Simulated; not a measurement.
Relaxing S

Method: DFT PBE, scalar-relativistic, plane waves, PAW. Cutoff 420 eV, Γ-centred k mesh, Gaussian smearing, no spin polarisation in the final step.

The start puts S on the alpha-mercury structure type (R-3m, No. 166), at a guessed volume.

```xyz
1
Lattice="1.8129 1.0466 2.3410 -1.8129 1.0466 2.3410 0.0000 -2.0933 2.3410" Properties=species:S:1:pos:R:3 pbc="T T T"
S     0.0000    0.0000    0.0000
```

Cell and atoms relax at zero pressure; the relaxation can't lower the symmetry of the start. After a coarse first stage the cell is made exact in the group found at 0.06 Å.

Energies count from the standard state of S at the same level.

(1) Which crystal results?

(2) What are its volume, energy, density and gap?

Results:

(1) It ends in Pm-3m (No. 221). The result has the simple cubic structure. Conventional cell: a = 2.582 Å. S has 6 S at 2.58 Å.

```
S
1.0
     2.58197    0.00000    0.00000
     0.00000    2.58197    0.00000
     0.00000    0.00000    2.58197
S
1
Direct
  0.00000 0.00000 0.00000
```

(2) The volume per atom is 17.21 Å³ and the density is 3.09 g/cm³. The energy over the standard structure is 0.60 eV/atom and the gap on the 21×21×21 mesh is 0 eV (a metal).

The final run used a 21×21×21 mesh on its 1-atom cell and 0.10 eV smearing. For metals, differences of a few meV/atom aren't resolved. A structure relaxed within its symmetry needn't be a true minimum.

Time and hardware: 4 timed runs behind this needed 0.19 to 25 s of wall time each, on 4 to 10 threads of Intel Xeon Platinum 8259CL (Skylake/Cascade Lake), where recorded. For example: PBE single point, 0.19 s on 4 threads; PBE cell relaxation (2 runs), 1.4 to 6.1 s each on 4 threads. Each time covers all that its run computed. Some hosts were shared with other jobs. The program was a development build.
